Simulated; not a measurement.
The cell of BeS is invented: 4-connected net, two elements alternating (Pmmm, No. 47). Its size is a rough estimate.

```
Be S
1.0
     2.84840    0.00000    0.00000
     0.00000    3.21518    0.00000
     0.00000    0.00000    7.42873
Be S
3 3
Direct
  0.50000 0.50000 0.17805
  0.50000 0.50000 0.82195
  0.00000 0.00000 0.50000
  0.50000 0.00000 0.32195
  0.00000 0.50000 0.00000
  0.50000 0.00000 0.67805
```

The calculation used an electronic-structure code, DFT PBE, scalar-relativistic, plane waves, PAW. Cutoff 420 eV, Gaussian smearing, Γ-centred meshes. Cell and atoms relax first on a coarse mesh and then on a converged one. In between, the cell is made exact in the group found at 0.06 Å. The steps can't lower the symmetry of their start. No spin polarisation.

A guess keeps its type if space group and coordination stay and the shape of the cell changes little (axis ratios within about 15 %, angles within 6°); the volume may change.

Task: Does this structure survive the relaxation?

Result: It keeps its type. The symmetry stays Pmmm (No. 47). The volume per atom grows by 35.7 %, from 11.3 to 15.4 Å³. The shortest distance goes from 1.93 Å (Be–S) to 2.11 Å (Be–S). Counting neighbours within 15 % of an atom's shortest distance, the start has Be 4, S 4 and the end Be 4, S 4.

The zero of energy is the elements' standard structures at the same level; no fitted shifts are applied.

Task: At what energy does it end?

Result: −0.664 eV/atom. A negative formation energy is needed for stability but isn't enough: competing phases decide.

The last run used a 12×10×6 mesh (in the run's order of axes) for its 6-atom cell and Gaussian smearing of 0.02 eV. The reference form of S is held partly by dispersion forces, which this level lacks. A later test with randomly moved atoms led to a structure 106 meV/atom lower, so this end is a saddle point or a shallow minimum.

Wall times with 6 atoms in the input, where recorded: PBE single point, 2.9 s; PBE cell relaxation (2 runs), 23 to 48 s each. They ran on one thread of Arm Neoverse V2. Launch command: `dft run input.yaml --threads 1 --pin off --max-ram 2560MiB --backend cpu --events-out ev --progress --plain --runs-dir out`. Each time covers all that its run computed. The hosts were shared with other jobs. The program was a development build.
